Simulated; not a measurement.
Method: DFT PBE, scalar-relativistic, plane waves, PAW. Settings: cutoff 420 eV, Γ-centred meshes spaced at most about 0.3 Å⁻¹, and about 0.25 Å⁻¹ or finer for metals (2π included), Gaussian smearing. No spin polarisation.

These are static total energies at zero pressure.

**Question.** Which of these relaxed structures of ScSi2O3 is the lowest in energy?
A. Space group P6_3/mmc (No. 194), hexagonal, a = 5.113 Å, c = 6.746 Å. Sc has 6 O at 2.29 Å and 6 Si at 3.00 Å; Si is surrounded by 3 O at 1.83 Å, 1 Si at 2.34 Å and 3 Sc at 3.00 Å; around O lie 2 Si at 1.83 Å and 2 Sc at 2.29 Å.
B. Space group P-62m (No. 189), hexagonal, a = 5.757 Å, c = 2.801 Å. Sc has 3 O at 2.03 Å and 2 Sc at 2.80 Å; Si has 3 O at 1.87 Å; O is surrounded by 2 Si at 1.87 Å and 1 Sc at 2.03 Å.

**Answer.** A. The other, B, lies 245 meV/atom higher. Counting O atoms around Sc and Si (those within 1.25 times the shortest such distance or 1.15 times the sum of covalent radii): A has Sc 6, Si 3; B has Sc 3, Si 3. A holds Si–Si pairs (shortest 2.34 Å); in B the shortest Si–Si distance is 2.80 Å, near bonding range too. Both come from invented guesses. The lowest form computed isn't among them: it has space group R-3m (No. 166), 13.2 Å³/atom and lies 194 meV/atom below the best shown.

In P-62m an odd number of electrons in the primitive cell allows no gap without spin; a larger cell or a magnetic state could open one. A magnetic state wasn't ruled out in cells without spin, among them P-62m. Cells relaxed within their symmetry can be saddle points. Some structure types and database cells were kept out of the candidates from the start, so a known form may be missing.
